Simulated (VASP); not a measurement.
# Te2Mo: zone-centre modes, functional by functional

Aim: the vibrations of Te2Mo at the zone centre, at several levels of theory. The starting structure is a measured crystal structure from the Crystallography Open Database.

Program: VASP 6.6.1. Level of theory: Kohn-Sham DFT with plane waves and PAW; LDA, PBEsol, PBE, PBEsol + D3(BJ), r2SCAN, LDA+U (Mo d 4.38 eV) and r2SCAN + rVV10. Results are calculated unless marked as measured.

### Step 1. Set-up

Symmetry: P6_3/mmc, No. 194, hexagonal system. The conventional cell has a = 3.518 Å, b = 3.518 Å, c = 13.974 Å, α = 90.00°, β = 90.00°, γ = 120.00°. Nearest to Te lie 3 Mo at 2.72 Å. Mo has 6 Te at 2.72 Å nearest. Farther neighbours and most contacts between anions are not listed.

### Step 2. Modes with LDA

LDA, the lowest rung, knows the local density alone. The cell comes from a relaxation at this level, not shown (143.91 Å³).

File INCAR:

```
SYSTEM = Te2Mo
PREC = Accurate
ENCUT = 450
EDIFF = 1E-08
NELM = 100
ISMEAR = 0
SIGMA = 0.03
LREAL = .FALSE.
ALGO = Normal
GGA = CA
NBANDS = 32
LASPH = .TRUE.
LORBIT = 11
LWAVE = .FALSE.
LCHARG = .FALSE.
KPAR = 8
IBRION = 6
NFREE = 2
POTIM = 0.015
NSW = 1
ISIF = 2
```

File POSCAR:

```
Te2Mo
1.0
    3.4740217847      0.0000000000      0.0000000000
   -1.7370108923      3.0085911189      0.0000000000
    0.0000000000      0.0000000000     13.7687214814
Te Mo
4 2
Direct
    0.6666666667      0.3333333333      0.3806893049
    0.3333333333      0.6666666667      0.8806893049
    0.6666666667      0.3333333333      0.1193106951
    0.3333333333      0.6666666667      0.6193106951
    0.6666666667      0.3333333333      0.7500000000
    0.3333333333      0.6666666667      0.2500000000
```

File KPOINTS:

```
Automatic mesh
0
Gamma
8 8 2
0 0 0
```

PAW data sets: Te and Mo_sv (LDA family, release 64).

Launch:

```
$ mpirun -np 8 vasp_std
```

The program printed:

```text
[banner, memory and clock lines left out]
running    8 mpi-ranks, on    1 nodes
 distrk:  each k-point on    1 cores,    8 groups
 distr:  one band on    1 cores,    1 groups

 POSCAR found type information on POSCAR TeMo
 POSCAR found :  2 types and       6 ions
|                                                                             |
|           W    W    AA    RRRRR   N    N  II  N    N   GGGG   !!!           |
|           W    W   A  A   R    R  NN   N  II  NN   N  G    G  !!!           |
|           W    W  A    A  R    R  N N  N  II  N N  N  G       !!!           |
|           W WW W  AAAAAA  RRRRR   N  N N  II  N  N N  G  GGG   !            |
|           WW  WW  A    A  R   R   N   NN  II  N   NN  G    G                |
|           W    W  A    A  R    R  N    N  II  N    N   GGGG   !!!           |
|                                                                             |
|     For optimal performance we recommend to set                             |
|       NCORE = 2 up to number-of-cores-per-socket                            |
|     NCORE specifies how many cores store one orbital (NPAR=cpu/NCORE).      |
|     This setting can greatly improve the performance of VASP for DFT.       |
|     The default, NCORE=1 might be grossly inefficient on modern             |
|     multi-core architectures or massively parallel machines. Do your        |
|     Unfortunately you need to use the default for GW and RPA                |
|     calculations (for HF NCORE is supported but not extensively tested      |
|     yet).                                                                   |
|                                                                             |

 LDA part: xc-table for (Slater(with rela. corr.)+CA(PZ))
 , standard interpolation
 POSCAR, INCAR and KPOINTS ok, starting setup
 FFT: planning ... GRIDC
 FFT: planning ... GRID_SOFT
 FFT: planning ... GRID
 WAVECAR not read
 entering main loop
       N       E                     dE             d eps       ncg     rms          rms(c)
DAV:   1     0.391576864698E+03    0.39158E+03   -0.25270E+04  1464   0.131E+03
DAV:   2    -0.203547969025E+02   -0.41193E+03   -0.40221E+03  1584   0.339E+02
DAV:   3    -0.421190031214E+02   -0.21764E+02   -0.21535E+02  1616   0.675E+01
DAV:   4    -0.426119927537E+02   -0.49299E+00   -0.49172E+00  1528   0.102E+01
DAV:   5    -0.426262118193E+02   -0.14219E-01   -0.14215E-01  1672   0.173E+00    0.235E+01
DAV:   6    -0.417135474887E+02    0.91266E+00   -0.69780E+00  1552   0.146E+01    0.897E+00
DAV:   7    -0.416406474669E+02    0.72900E-01   -0.62501E+00  1416   0.112E+01    0.631E+00
DAV:   8    -0.412665827637E+02    0.37406E+00   -0.14315E+00  1472   0.599E+00    0.294E+00
DAV:   9    -0.412700866280E+02   -0.35039E-02   -0.19800E-01  1648   0.207E+00    0.128E+00
DAV:  10    -0.412619775841E+02    0.81090E-02   -0.48276E-02  1544   0.124E+00    0.323E-01
DAV:  11    -0.412621177181E+02   -0.14013E-03   -0.26046E-03  1624   0.249E-01    0.272E-01
DAV:  12    -0.412620982197E+02    0.19498E-04   -0.34112E-04  1520   0.817E-02    0.172E-01
DAV:  13    -0.412620422041E+02    0.56016E-04   -0.13943E-04  1600   0.690E-02    0.903E-02
DAV:  14    -0.412620372178E+02    0.49863E-05   -0.17154E-05  1648   0.168E-02    0.474E-02
DAV:  15    -0.412620367501E+02    0.46766E-06   -0.78907E-07  1472   0.472E-03    0.294E-02
DAV:  16    -0.412620358126E+02    0.93757E-06   -0.19699E-06  1568   0.727E-03    0.156E-02
DAV:  17    -0.412620356342E+02    0.17840E-06   -0.64753E-07  1600   0.368E-03    0.290E-03
DAV:  18    -0.412620356133E+02    0.20911E-07   -0.61216E-08  1480   0.114E-03    0.164E-03
DAV:  19    -0.412620356084E+02    0.48958E-08   -0.19528E-08   960   0.764E-04
   1 F= -.41262036E+02 E0= -.41262036E+02  d E =-.891503E-52
[... from here on, the cycles between the ionic steps are left out ...]
   2 F= -.41261241E+02 E0= -.41261241E+02  d E =-.249871E-52
   3 F= -.41261241E+02 E0= -.41261241E+02  d E =-.224268E-53
   4 F= -.41260598E+02 E0= -.41260598E+02  d E =-.130952E-52
   5 F= -.41260573E+02 E0= -.41260573E+02  d E =-.649124E-53
   6 F= -.41260381E+02 E0= -.41260381E+02  d E =-.132904E-50
   7 F= -.41260381E+02 E0= -.41260381E+02  d E =-.175051E-11
   8 F= -.41259549E+02 E0= -.41259549E+02  d E =-.581766E-49
 Finite differences progress:
  Degree of freedom:   4/  4
  Displacement:        1/  2
  Total:               7/  8
 bond charge predicted
       N       E                     dE             d eps       ncg     rms          rms(c)
DAV:   1    -0.412393242063E+02    0.20225E-01   -0.69171E+00  1280   0.190E+01    0.602E-01
DAV:   2    -0.412598635726E+02   -0.20539E-01   -0.21866E-01  1472   0.258E+00    0.161E-01
DAV:   3    -0.412595654969E+02    0.29808E-03   -0.27101E-03  1592   0.305E-01    0.127E-01
DAV:   4    -0.412595696637E+02   -0.41668E-05   -0.59089E-04  1512   0.123E-01    0.723E-02
DAV:   5    -0.412595539825E+02    0.15681E-04   -0.48740E-05  1600   0.405E-02    0.459E-02
DAV:   6    -0.412595500198E+02    0.39627E-05   -0.12927E-05  1632   0.209E-02    0.229E-02
DAV:   7    -0.412595493379E+02    0.68189E-06   -0.79896E-06  1672   0.165E-02    0.857E-03
DAV:   8    -0.412595492840E+02    0.53878E-07   -0.93412E-07  1664   0.657E-03    0.671E-03
DAV:   9    -0.412595492458E+02    0.38201E-07   -0.19166E-07  1464   0.254E-03    0.427E-03
DAV:  10    -0.412595492180E+02    0.27830E-07   -0.95529E-08  1400   0.147E-03    0.183E-03
DAV:  11    -0.412595492145E+02    0.35016E-08   -0.33201E-08  1256   0.879E-04
   9 F= -.41259549E+02 E0= -.41259549E+02  d E =-.354716E-50
 Finite differences progress:
  Degree of freedom:   4/  4
  Displacement:        2/  2
  Total:               8/  8
```

Wall time 2.2 min (8 MPI ranks of Intel Xeon 6975P-C (Granite Rapids), shared host); peak memory 3.9 GiB; 17 min of CPU time.

The logs omit lines about the potential files and the build; timing stands in the text.

OUTCAR, selected parts (step 2):

```text
ion  position               nearest neighbor table
   1  0.667  0.333  0.381-   6 2.69   6 2.69   6 2.69   3 3.60
   2  0.333  0.667  0.881-   5 2.69   5 2.69   5 2.69   4 3.60
   3  0.667  0.333  0.119-   6 2.69   6 2.69   6 2.69   1 3.60
   4  0.333  0.667  0.619-   5 2.69   5 2.69   5 2.69   2 3.60
   5  0.667  0.333  0.750-   2 2.69   4 2.69   2 2.69   4 2.69   2 2.69   4 2.69
   6  0.333  0.667  0.250-   1 2.69   3 2.69   1 2.69   3 2.69   1 2.69   3 2.69

  LATTYP: Found a hexagonal cell.
 ALAT       =     3.4740217847
 C/A-ratio  =     3.9633376918

 Subroutine GETGRP returns: Found 24 space group operations
 (whereof 12 operations were pure point group operations)

The static configuration has the point symmetry D_3d.
 The point group associated with its full space group is D_6h.

 Found     20 irreducible k-points:

   k-points           NKPTS =     20   k-points in BZ     NKDIM =     20   number of bands    NBANDS=     32

   dimension x,y,z NGX =    24 NGY =   24 NGZ =   96
   dimension x,y,z NGXF=    48 NGYF=   48 NGZF=  192

   ENCUT  =  450.0 eV  33.07 Ry    5.75 a.u.   6.01  6.01 23.82*2*pi/ulx,y,z

   NELECT =      52.0000    total number of electrons

 k-points in reciprocal lattice and weights: Automatic mesh
   0.00000000  0.00000000  0.00000000       0.008
   0.12500000  0.00000000  0.00000000       0.047
   0.25000000  0.00000000  0.00000000       0.047
   0.37500000  0.00000000  0.00000000       0.047
   0.50000000  0.00000000  0.00000000       0.023
   0.12500000  0.12500000  0.00000000       0.047
   0.25000000  0.12500000  0.00000000       0.094
   0.37500000  0.12500000  0.00000000       0.094
   0.25000000  0.25000000  0.00000000       0.047
[...]
0.25000000  0.25000000  0.50000000       0.047
   0.37500000  0.25000000  0.50000000       0.047

 average (electrostatic) potential at core
       1 -86.4540       2 -86.4661       3 -86.4589       4 -86.4473       5 -72.9612
       6 -72.9611

 E-fermi :   8.8805

 k-point     1 :       0.0000    0.0000    0.0000
  band No.  band energies     occupation
    ...
     22       7.4984      2.00000
     23       7.5386      2.00000
     24       7.5386      2.00000
     25       8.3124      2.00000
     26       8.5698      2.00000
     27      11.5606      0.00000
     28      11.5606      0.00000
     29      11.7139      0.00000
     30      11.7139      0.00000
     31      11.7995      0.00000
    ...

 k-point     2 :       0.1250    0.0000    0.0000
  band No.  band energies     occupation
    ...
     22       7.2636      2.00000
     23       7.4177      2.00000
     24       7.4564      2.00000
     25       8.3105      2.00000
     26       8.5249      2.00000
     27      10.8768      0.00000
     28      10.9586      0.00000
     29      10.9835      0.00000
     30      11.0437      0.00000
     31      11.2862      0.00000
    ...

 k-point     3 :       0.2500    0.0000    0.0000
  band No.  band energies     occupation
    ...
     22       7.3362      2.00000
     23       7.3662      2.00000
     24       7.4261      2.00000
     25       7.5914      2.00000
     26       7.7442      2.00000
     27       9.7400      0.00000
     28      10.3514      0.00000
     29      10.4667      0.00000
     30      10.5428      0.00000
     31      10.8396      0.00000
    ...

  Total        0.0141664      0.0141664      0.0014027      0.0000000      0.0000000      0.0000000
  in kB        0.1577181      0.1577181      0.0156161      0.0000000      0.0000000      0.0000000
  external PRESSURE =       0.1103508 kB  Pullay stress =       0.0000000 kB

  energy-cutoff  :      450.00
  volume of cell :      143.91
      direct lattice vectors                 reciprocal lattice vectors
     3.474021785  0.000000000  0.000000000     0.287850814  0.166190745  0.000000000
    -1.737010892  3.008591119  0.000000000     0.000000000  0.332381490  0.000000000
     0.000000000  0.000000000 13.768721481     0.000000000  0.000000000  0.072628385

 POSITION                                       TOTAL-FORCE (eV/Angst)
 -----------------------------------------------------------------------------------
      1.73701      1.00286      5.24161         0.000000     -0.000000      0.002336
     -0.00000      2.00573     12.12597         0.000000     -0.000000     -0.159839
      1.73701      1.00286      1.64276         0.000000     -0.000000      0.001687
     -0.00000      2.00573      8.52712         0.000000      0.000000     -0.167214
      1.73701      1.00286     10.31154        -0.000000      0.000000      0.331618
     -0.00000      2.00573      3.44218        -0.000000     -0.000000     -0.008587
 -----------------------------------------------------------------------------------
    total drift:                                0.000000     -0.000000     -0.000072

  FREE ENERGIE OF THE ION-ELECTRON SYSTEM (eV)
  ---------------------------------------------------
  free  energy   TOTEN  =       -41.2595492145 eV

  energy  without entropy=      -41.2595492145  energy(sigma->0) =      -41.25954921

 Eigenvectors and eigenvalues of the dynamical matrix
 ----------------------------------------------------

   1 f  =    8.879525 THz    55.791700 2PiTHz  296.189064 cm-1    36.722747 meV
             X         Y         Z           dx          dy          dz
      1.737011  1.002864  5.241605    -0.000000   -0.000000   -0.260756
     -0.000000  2.005727 12.125966    -0.000000   -0.000000    0.260756
      1.737011  1.002864  1.642756    -0.000000   -0.000000   -0.260756
     -0.000000  2.005727  8.527116    -0.000000   -0.000000    0.260756
      1.737011  1.002864 10.326541    -0.000000   -0.000000   -0.603334
     -0.000000  2.005727  3.442180     0.000000    0.000000    0.603334

   2 f  =    8.688265 THz    54.589982 2PiTHz  289.809340 cm-1    35.931762 meV
             X         Y         Z           dx          dy          dz
      1.737011  1.002864  5.241605    -0.000000    0.000000    0.261369
     -0.000000  2.005727 12.125966    -0.000000    0.000000    0.261369
      1.737011  1.002864  1.642756    -0.000000    0.000000    0.261369
     -0.000000  2.005727  8.527116    -0.000000    0.000000    0.261369
      1.737011  1.002864 10.326541    -0.000000    0.000000   -0.602803
     -0.000000  2.005727  3.442180     0.000000   -0.000000   -0.602803

   3 f  =    7.160537 THz    44.990979 2PiTHz  238.849793 cm-1    29.613587 meV
             X         Y         Z           dx          dy          dz
      1.737011  1.002864  5.241605    -0.100075   -0.239029   -0.000000
     -0.000000  2.005727 12.125966     0.100075    0.239029   -0.000000
      1.737011  1.002864  1.642756    -0.100075   -0.239029    0.000000
     -0.000000  2.005727  8.527116     0.100075    0.239029    0.000000
      1.737011  1.002864 10.326541    -0.233542   -0.557816    0.000000
     -0.000000  2.005727  3.442180     0.233542    0.557816   -0.000000

   4 f  =    7.160537 THz    44.990979 2PiTHz  238.849793 cm-1    29.613587 meV
             X         Y         Z           dx          dy          dz
      1.737011  1.002864  5.241605    -0.239029    0.100075    0.000000
     -0.000000  2.005727 12.125966     0.239029   -0.100075    0.000000
      1.737011  1.002864  1.642756    -0.239029    0.100075   -0.000000
     -0.000000  2.005727  8.527116     0.239029   -0.100075    0.000000
      1.737011  1.002864 10.326541    -0.557816    0.233542    0.000000
     -0.000000  2.005727  3.442180     0.557816   -0.233542    0.000000

   5 f  =    7.157340 THz    44.970893 2PiTHz  238.743164 cm-1    29.600366 meV
             X         Y         Z           dx          dy          dz
      1.737011  1.002864  5.241605     0.100913    0.241030    0.000000
     -0.000000  2.005727 12.125966     0.100913    0.241030   -0.000000
      1.737011  1.002864  1.642756     0.100913    0.241030    0.000000
     -0.000000  2.005727  8.527116     0.100913    0.241030    0.000000
      1.737011  1.002864 10.326541    -0.232821   -0.556091   -0.000000
     -0.000000  2.005727  3.442180    -0.232821   -0.556091    0.000000

   6 f  =    7.157340 THz    44.970893 2PiTHz  238.743164 cm-1    29.600366 meV
             X         Y         Z           dx          dy          dz
      1.737011  1.002864  5.241605     0.241030   -0.100913   -0.000000
     -0.000000  2.005727 12.125966     0.241030   -0.100913   -0.000000
      1.737011  1.002864  1.642756     0.241030   -0.100913    0.000000
     -0.000000  2.005727  8.527116     0.241030   -0.100913   -0.000000
      1.737011  1.002864 10.326541    -0.556091    0.232821   -0.000000
     -0.000000  2.005727  3.442180    -0.556091    0.232821   -0.000000

   7 f  =    5.337057 THz    33.533721 2PiTHz  178.025073 cm-1    22.072286 meV
             X         Y         Z           dx          dy          dz
      1.737011  1.002864  5.241605    -0.000000    0.000000    0.500000
     -0.000000  2.005727 12.125966     0.000000    0.000000    0.500000
      1.737011  1.002864  1.642756    -0.000000   -0.000000   -0.500000
     -0.000000  2.005727  8.527116     0.000000    0.000000   -0.500000
      1.737011  1.002864 10.326541    -0.000000   -0.000000   -0.000000
     -0.000000  2.005727  3.442180    -0.000000    0.000000   -0.000000

   8 f  =    5.226587 THz    32.839618 2PiTHz  174.340192 cm-1    21.615419 meV
             X         Y         Z           dx          dy          dz
      1.737011  1.002864  5.241605     0.000000    0.000000    0.500000
     -0.000000  2.005727 12.125966     0.000000    0.000000   -0.500000
      1.737011  1.002864  1.642756     0.000000    0.000000   -0.500000
     -0.000000  2.005727  8.527116     0.000000    0.000000    0.500000
      1.737011  1.002864 10.326541    -0.000000    0.000000   -0.000000
     -0.000000  2.005727  3.442180    -0.000000    0.000000   -0.000000

   9 f  =    3.625265 THz    22.778214 2PiTHz  120.925834 cm-1    14.992886 meV
             X         Y         Z           dx          dy          dz
      1.737011  1.002864  5.241605    -0.193096   -0.461209    0.000000
     -0.000000  2.005727 12.125966    -0.193096   -0.461209    0.000000
      1.737011  1.002864  1.642756     0.193096    0.461209   -0.000000
     -0.000000  2.005727  8.527116     0.193096    0.461209   -0.000000
      1.737011  1.002864 10.326541    -0.000000   -0.000000   -0.000000
     -0.000000  2.005727  3.442180     0.000000   -0.000000   -0.000000

  10 f  =    3.625265 THz    22.778214 2PiTHz  120.925834 cm-1    14.992886 meV
             X         Y         Z           dx          dy          dz
      1.737011  1.002864  5.241605    -0.461209    0.193096   -0.000000
     -0.000000  2.005727 12.125966    -0.461209    0.193096   -0.000000
      1.737011  1.002864  1.642756     0.461209   -0.193096   -0.000000
     -0.000000  2.005727  8.527116     0.461209   -0.193096    0.000000
      1.737011  1.002864 10.326541    -0.000000    0.000000   -0.000000
     -0.000000  2.005727  3.442180     0.000000   -0.000000   -0.000000

  11 f  =    3.558229 THz    22.357012 2PiTHz  118.689743 cm-1    14.715646 meV
             X         Y         Z           dx          dy          dz
      1.737011  1.002864  5.241605    -0.193091   -0.461212    0.000000
     -0.000000  2.005727 12.125966     0.193091    0.461212   -0.000000
      1.737011  1.002864  1.642756     0.193091    0.461212   -0.000000
     -0.000000  2.005727  8.527116    -0.193091   -0.461212    0.000000
      1.737011  1.002864 10.326541    -0.000000   -0.000000    0.000000
     -0.000000  2.005727  3.442180    -0.000000    0.000000    0.000000

  12 f  =    3.558229 THz    22.357012 2PiTHz  118.689743 cm-1    14.715646 meV
             X         Y         Z           dx          dy          dz
      1.737011  1.002864  5.241605    -0.461212    0.193091    0.000000
     -0.000000  2.005727 12.125966     0.461212   -0.193091   -0.000000
      1.737011  1.002864  1.642756     0.461212   -0.193091    0.000000
     -0.000000  2.005727  8.527116    -0.461212    0.193091    0.000000
      1.737011  1.002864 10.326541     0.000000    0.000000    0.000000
     -0.000000  2.005727  3.442180     0.000000    0.000000    0.000000

  13 f  =    1.169934 THz     7.350911 2PiTHz   39.024793 cm-1     4.838456 meV
             X         Y         Z           dx          dy          dz
      1.737011  1.002864  5.241605    -0.000000   -0.000000    0.426622
     -0.000000  2.005727 12.125966     0.000000    0.000000   -0.426622
      1.737011  1.002864  1.642756    -0.000000   -0.000000    0.426622
     -0.000000  2.005727  8.527116     0.000000    0.000000   -0.426622
      1.737011  1.002864 10.326541     0.000000    0.000000   -0.368765
     -0.000000  2.005727  3.442180    -0.000000   -0.000000    0.368765
    [... 42 further lines ...]
     -0.000000  2.005727  8.527116    -0.172400   -0.389871    0.000000
      1.737011  1.002864 10.326541    -0.149449   -0.337968    0.000000
     -0.000000  2.005727  3.442180    -0.149449   -0.337968    0.000000

 ELASTIC MODULI CONTR FROM IONIC RELAXATION (kBar)
 Direction    XX          YY          ZZ          XY          YZ          ZX
 --------------------------------------------------------------------------------
 XX        -340.2424   -177.8985   -670.0374     -0.0000     -0.0000     -0.0000
 YY        -177.8985   -340.2424   -670.0374     -0.0000     -0.0000     -0.0000
 ZZ        -670.0374   -670.0374  -1732.9269     -0.0000      0.0000     -0.0000
 XY          -0.0000     -0.0000     -0.0000    -81.1720     -0.0000      0.0000
 YZ          -0.0000     -0.0000      0.0000     -0.0000   -794.8462     -0.0000
 ZX          -0.0000     -0.0000     -0.0000      0.0000     -0.0000   -794.8463
 --------------------------------------------------------------------------------

 total charge
# of ion       s       p       d       tot
------------------------------------------
    1        1.392   1.994   0.073   3.459
    2        1.392   1.994   0.073   3.459
    3        1.392   1.994   0.073   3.459
    4        1.392   1.994   0.073   3.459
    5        2.264   6.155   4.041  12.460
    6        2.264   6.155   4.041  12.460
--------------------------------------------------
tot         10.095  20.288   8.373  38.756

[... 3 further parts left out ...]
```

The last energy, forces, stress and levels in OUTCAR belong to the last displaced cell, not to the cell of POSCAR.

LDA: the zone-centre modes are B1g (2) 296.2, A2u 289.8, A1g 178.0, B2u 174.3, E1g 120.9, E2u 118.7, B1g (1) 39.0, E2g 29.0 cm⁻¹ (levels within 1 cm⁻¹ of another are left out).

(Continued in part 2 of 3.)

[Lines on the potential files, build, host, timing and source positions are cut from VASP's logs without a mark.]

[Logs are printed without paths, hosts, clocks, repeated set-up lines and the standing remarks that a program may print on its own settings, such as how far it seeks lower states.]

[Hosts, paths, dates, database ids (printed as entryN), source tags and the programs' standing remarks are cut or masked in the printed files.]
